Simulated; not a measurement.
Input

```yaml
crystal:
  lattice:
    - [4.092575975, 0.0, 0.0]
    - [-2.0462879875, 3.5442747613, 0.0]
    - [0.0, 0.0, 2.5097535746]
  atoms:
    - { symbol: Co, position: [0.0, 0.0, 0.0] }
    - { symbol: Co, position: [0.3333333333, 0.6666666667, 0.5] }
    - { symbol: Co, position: [0.6666666667, 0.3333333333, 0.5] }
hamiltonian:
  xc: rpbe
  pseudopotentials:
    kind: paw
    paw:
      Co: "pseudopotentials/Co.paw"
basis:
  ecutwfc: 420
  fft_grid_basis: typed
kpoints:
  mp_grid: { grid: [12, 12, 17], shift: [0, 0, 0] }
magnetization:
  spin_polarized: false
scf:
  occupations: { method: fermi_dirac, width: 0.1 }
output:
  stress: true
```

and its output:

```
Engine: dft, aarch64-unknown-linux-gnu
Pseudopotentials: kind: paw
Pseudopotential: Co, paw, valence charge 17, recommended cutoff 420 eV (normal) 
Functional definition: RPBE
  parameter kappa = 0.804
  parameter beta = 0.06672455060314922
  exchange = rpbe_x(kappa = kappa, mu = beta*pi^2/3)
  correlation = pbe_c(beta = beta)
Crystal: 3 atoms, lattice volume = 36.405 Å³
Basis set: ecut = 420 eV, 705 PW (Γ)
Bands: 31, of which v1, the nominal top of the filled ones, is band 26 counted from 1 (25 counted from 0)
Symmetry: 24 space group operations
Space group: P6/mmm (ITA 191), of the structure as read, at distance tolerance 3.3e-5 Å
k-points: 171 of 2448
Non-local potential: Co, projectors of the file, l = 0: 3, l = 1: 2, l = 2: 3, l = 3: 1
PAW form: soft (Blöchl's): semilocal exchange-correlation on the pseudo side does not see the compensation charge
PAW frozen core: Co, regenerated for the run's functional, and the local potential with it (the file was generated under x = pbe(κ = 0.804, μ = 0.2195149727645171), c = pbe(β = 0.06672455060314922))
PAW one-centre angular grid: Co, 590 points (default); XC on 64 Gauss nodes
Initial density: superposition of atomic densities (neutral atoms: chi_scale 0, normalization atom), corrected by the library's trained network
Initial wavefunctions: pseudopotential atomic-orbital guess
Functional: x = rpbe, c = pbe(β = 0.06672455060314922)
SCF iter   1: F=—  HF=-15391.810570 eV  |F-HF|=—  |Δ(HF+E_count)|=         —  Δρ=1.34e-2  dr2=5.30e-2  ethr=1.77e-3  ⟨swp⟩=4.1  Hψ=16709  notcnv=0
SCF iter   2: F=—  HF=-15391.810905 eV  |F-HF|=—  |Δ(HF+E_count)|=   3.35e-4  Δρ=1.14e-2  dr2=4.54e-2  ethr=1.04e-4  ⟨swp⟩=1.0  Hψ=6669  notcnv=0
SCF iter   3: F=—  HF=-15391.810498 eV  |F-HF|=—  |Δ(HF+E_count)|=   4.07e-4  Δρ=3.86e-3  dr2=5.44e-3  ethr=8.91e-5  ⟨swp⟩=1.0  Hψ=5301  notcnv=0
SCF iter   4: F=—  HF=-15391.810566 eV  |F-HF|=—  |Δ(HF+E_count)|=   6.81e-5  Δρ=1.59e-3  dr2=2.80e-4  ethr=1.07e-5  ⟨swp⟩=1.0  Hψ=5301  notcnv=0
SCF iter   5: F=—  HF=-15391.810498 eV  |F-HF|=—  |Δ(HF+E_count)|=   6.84e-5  Δρ=2.62e-4  dr2=6.82e-6  ethr=5.49e-7  ⟨swp⟩=1.0  Hψ=5309  notcnv=0
SCF iter   6: F=—  HF=-15391.810517 eV  |F-HF|=—  |Δ(HF+E_count)|=   1.86e-5  Δρ=5.29e-5  dr2=2.28e-7  ethr=1.34e-8  ⟨swp⟩=2.4  Hψ=7419  notcnv=0
SCF iter   7: F=-15391.810517 eV  HF=-15391.810517 eV  |F-HF|=1.59e-9  |Δ(HF+E_count)|=   3.72e-8  Δρ=1.23e-5  dr2=1.21e-8  ethr=1.96e-10  ⟨swp⟩=4.3  Hψ=19834  notcnv=0
SCF 1 converged in 7 iterations: F = -15391.810517 eV  dr2 = 1.21e-8
SCF converged after 7 iterations
Free energy (F): -15391.810517 eV
Harris-Foulkes:  -15391.810517 eV  (|F-HF|=1.59e-9)
Internal energy: -15391.458429 eV  (E = F + TS)
E sigma→0 (E₀):  -15391.634473 eV
Entropy (-TS):   -0.352088 eV (-117.363 meV/atom)
Fermi energy:    16.274505 eV
--- Per-component energies (eV) ---
  E_band       = -840.174753
  E_kinetic    = 1353.129507
  E_local      = -9000.274118  (includes V_loc(G=0)·N_el)
  E_nonlocal   = 1361.748951
  E_hartree    = 3759.648915
  E_xc         = -474.007139
  E_vxc        = -610.411859  (∫ρ·V_xc dr)
  E_paw        = -4559.128369  (= ΣΔE_a)
  E_vpaw       = -1463.661845  (= ΣTr[D̂ρ^β])
  E_aug_tail   = 0.000293  (compensation charges beyond the density's cutoff)
  E_ewald      = -7832.437510
  E_core_change = -0.138959  (= ΣΔE_core)
  E_smearing   = -0.352088  (= −TS)
  E_closure    = -0.000000  (closes the sum)
  Σ components = -15391.810517   (vs F -15391.810517, Δ=0.00e0)
--- Stress (GPa, compression-positive) ---
      -19.401931       0.000000       0.000000
        0.000000     -19.401931       0.000000
        0.000000       0.000000     -17.905769
  P = ⅓ Tr σ = -18.9032 GPa (-189.032 kbar)
```

The RPBE equation of state behind this (3 atoms in its input) needed 4.8 s on 2 threads (processor not recorded). The program was a development build.
